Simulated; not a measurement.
**TlGa3Si, before and after**

This trial cell of TlGa3Si was written down by chemical analogy (I-4m2, No. 119). Its size is a guess.

start.xyz

```xyz
5
Lattice="-2.1000 2.1000 5.5500 2.1000 -2.1000 5.5500 2.1000 2.1000 -5.5500" Properties=species:S:1:pos:R:3 pbc="T T T"
Tl    0.0000    0.0000    0.0000
Ga    0.0000    0.0000    4.2735
Ga    0.0000    0.0000    6.8265
Ga    0.0000    2.1000    2.7750
Si    2.1000    0.0000    2.7750
```

All numbers below come from an electronic-structure code, DFT PBE, scalar-relativistic, plane waves, PAW. Cutoff 420 eV, Gaussian smearing, Γ-centred meshes. Cell and atoms relax first on a coarse mesh, the cell is then made exact in the group found at 0.06 to 0.08 Å, and last on a converged mesh; the steps can't lower the symmetry of their start. No spin polarisation.

end.xyz

```xyz
5
Lattice="-2.2250 2.2250 5.4307 2.2250 -2.2250 5.4307 2.2250 2.2250 -5.4307" Properties=species:S:1:pos:R:3 pbc="T T T"
Tl    0.0000    0.0000    0.0000
Ga    0.0000    0.0000    4.1554
Ga    0.0000    0.0000    6.7060
Ga    0.0000    2.2250    2.7153
Si    2.2250    0.0000    2.7153
```

The symmetry stays I-4m2 (No. 119). The volume per atom grows by 9.8 %, from 19.6 to 21.5 Å³. The shortest distance stays 2.55 Å (Ga–Ga).

For TlGa3Si, the volume per atom is 21.51 Å³. The density is 6.82 g/cm³, the formation energy is +0.12 eV/atom and the gap on the 10×10×10 mesh of the 5-atom cell is 0 eV (a metal).

The zero of energy is the elements' standard structures at the same level; no fitted shifts are applied. The separate elements lie lower, so it is unstable against them.

The last run used Gaussian smearing of 0.10 eV. Spin–orbit coupling, which can matter for Tl, is left out. A structure relaxed within its symmetry needn't be a true minimum. Another cell of the same search, in P4/nmm, lies 56 meV/atom lower, so this cell isn't the stable form at this level.

Cost: 3 of the runs behind this (PBE cell relaxation; inputs of 5 to 10 atoms) took 18 s to 1.7 min of wall time each, on one thread of Intel Xeon 6975P-C (Granite Rapids). Launch command: `dft run input.yaml --threads 1 --pin off --max-ram 2560MiB --backend cpu --events-out ev --progress --plain --runs-dir out`. The hosts were shared with other jobs. The program was a development build.
